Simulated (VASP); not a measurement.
# Al₂O₃: layer in an electric field

Al₂O₃, sheet, 10 atoms in the cell. PBE; PAW potentials Al, O (PBE set).

Vacuum (Å): 24; k-point spacing in the plane (1/Å): 0.25; In-plane mesh in multiples of three: yes; Starting cell: layer relaxed first with the same functional; Layers: 2; Field step (eV/Å): 0.01.

## Input

INCAR.step1:
```
PREC = Accurate
ENCUT = 525
EDIFF = 1E-8
ISMEAR = 0
SIGMA = 0.02
LREAL = False
LASPH = True
ALGO = Normal
NELM = 150
LWAVE = False
LCHARG = False
GGA = PE
KPAR = 4
LDIPOL = True
IDIPOL = 3
DIPOL = 0.5 0.5 0.5
AMIN = 0.01
EFIELD = -0.01
```

INCAR.step2, as INCAR.step1 but for:
```
- EFIELD = -0.01
```

INCAR.step3 changes the same tag again: EFIELD = 0.01.

KPOINTS:
```
Automatic mesh
0
Gamma
  12 12 1
  0 0 0
```

POSCAR:
```
Al2O3
1.0
    3.0135365826      0.0000000000      0.0000000000
   -1.5067682913      2.6097992358      0.0000000000
    0.0000000000      0.0000000000     36.0976042160
Al O
4 6
Direct
    0.0000000000      0.0000000000      0.4419046750
    0.0000000000      0.0000000000      0.3488555796
    0.3333333333      0.6666666667      0.6511444090
    0.3333333333      0.6666666667      0.5580953136
    0.0000000000      0.0000000000      0.3953801273
    0.3333333333      0.6666666667      0.4583282318
    0.6666666667      0.3333333333      0.3324320342
    0.3333333333      0.6666666667      0.6046198613
    0.6666666666      1.3333333334      0.6675679658
    1.0000000000      1.0000000000      0.5416717682
```

Commands (each step's output is kept before the next begins):
```
cat potpaw_PBE.64/Al/POTCAR potpaw_PBE.64/O/POTCAR > POTCAR
cp INCAR.step1 INCAR
mpirun -np 4 vasp_std > vasp.out
rm WAVECAR CHG
cp INCAR.step2 INCAR
mpirun -np 4 vasp_std > vasp.out
rm WAVECAR CHG
cp INCAR.step3 INCAR
mpirun -np 4 vasp_std > vasp.out
```

## Result

- Polarisability along the normal (Å³ per cell): 5.98
- 4 pi alpha over area (Å): 9.56

Field series:

| EFIELD (eV/Å) | dipole along z (e Å, as printed) | gap on the mesh (eV) |
|---|---|---|
| -0.010 | -0.0042 | 2.469 |
| 0.000 | 0.0000 | 2.484 |
| 0.010 | 0.0042 | 2.469 |

Limits: The ions are held, so this is the electronic part of the response; the two layers are stacked at a typed spacing and shift, which needn't be a natural stacking, and only the single layer was relaxed.

VASP 6.6.1 took 838 s on 4 cores (Intel Xeon Platinum 8375C @ 2.90GHz (Ice Lake)), a shared host.
